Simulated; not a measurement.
# LaAu2Ge2 (I4/mmm): equation of state

An exercise on one series of results from a longer session: the logs are not shown, and one member is left open.

Computed with an electronic-structure code (DFT r²SCAN, scalar-relativistic, plane waves, PAW, unless a step's input says otherwise).

### The system as given

The structure is tetragonal, space group I4/mmm (No. 139). Conventional cell: a = 4.470 Å, b = 4.470 Å, c = 10.481 Å, α = 90.00°, β = 90.00°, γ = 90.00°. La (site symmetry 4/mmm) has 8 Ge at 3.39 Å and 8 Au at 3.44 Å as nearest neighbours. Around Ge (site symmetry 4mm) lie 1 Ge at 2.47 Å and 4 Au at 2.63 Å. Around Au (site symmetry -4m2) lie 4 Ge at 2.63 Å.

As a file:

```cif
data_structure
_symmetry_space_group_name_H-M 'I4/mmm'
_symmetry_Int_Tables_number 139
_cell_length_a 4.4700
_cell_length_b 4.4700
_cell_length_c 10.4810
_cell_angle_alpha 90.000
_cell_angle_beta 90.000
_cell_angle_gamma 90.000
_cell_volume 209.42
loop_
_atom_site_label
_atom_site_type_symbol
_atom_site_symmetry_multiplicity
_atom_site_Wyckoff_symbol
_atom_site_fract_x
_atom_site_fract_y
_atom_site_fract_z
_atom_site_occupancy
La1 La 2 a 0.00000 0.00000 0.00000 1
Ge1 Ge 4 e 0.50000 0.50000 0.11780 1
Au1 Au 4 d 0.00000 0.50000 0.25000 1
```

An earlier run at r²SCAN left this cell at 20.942 Å³/atom and 0.00 GPa (12×12×12 mesh).

Volume factors to run: 0.980, 1.020, 0.960, 1.040.

Set-up of the first run:

File input.yaml:

```yaml
crystal:
  lattice:
    - [-2.2200096608, 2.2200096608, 5.2053059197]
    - [2.2200096608, -2.2200096608, 5.2053059197]
    - [2.2200096608, 2.2200096608, -5.2053059197]
  atoms:
    - { symbol: La, position: [0.0, 0.0, 0.0] }
    - { symbol: Ge, position: [0.6177954228, 0.6177954228, 0.0] }
    - { symbol: Ge, position: [0.3822045772, 0.3822045772, 0.0] }
    - { symbol: Au, position: [0.75, 0.25, 0.5] }
    - { symbol: Au, position: [0.25, 0.75, 0.5] }
basis:
  ecutwfc: 500
  ecutrho_ratio: 4
kpoints:
  mp_grid: { grid: [12, 12, 12] }
hamiltonian:
  xc: r2scan
scf:
  occupations: { method: gaussian, width: 0.05 }
output:
  forces: true
  stress: true
  eigenvalues: true
relax:
  f_tol: 0.01
  max_steps: 40
  cell: { stress_tol: 0.1, fix: [volume] }
```

Started as:

```sh
dft run input.yaml --threads 2 --pin off --max-ram 5120MiB --backend cpu --events-out ev --progress --plain --runs-dir out
```

Among the steps run: Volume × 0.980; At 1.020 of the relaxed volume; Volume × 0.960; Volume × 1.040.

One of the session's tables, all rows but one given; the rest of the session is left out.

It belongs to the step «Energy and pressure against volume». 

```
volume (Å³/atom)  energy (meV/atom)  pressure (GPa)
          20.104              11.17            4.47
          20.523                  ?               ?
          20.942               0.00            0.00
          21.361               2.51           -1.88
          21.780               9.60           -3.50
```

Estimate the missing values for volume (Å³/atom) = 20.523.

Worked estimate for «energy (meV/atom)». A straight line through the neighbours (20.104, 11.17) and (20.942, 0.00) gives 11.17 + (0.00 − 11.17) × (20.523 − 20.104) / (20.942 − 20.104) = 5.58; a parabola fitted to 3 rows on both sides gives 2.89.

The run gave: energy (meV/atom): 2.67; pressure (GPa): 2.09. In «energy (meV/atom)» the line misses by +2.91 and the parabola by +0.22.

Wall time of the runs with 5 atoms in the input, where recorded: r2SCAN fixed-volume relaxation (4 runs), 2.3 to 3.2 min each; r2SCAN single point, 3.1 min. They ran on 2 threads of Intel Xeon at 2.7 GHz. The times give a sense of scale, and aren't a controlled comparison. The hosts were shared, so the times are rough. The program was a development build.
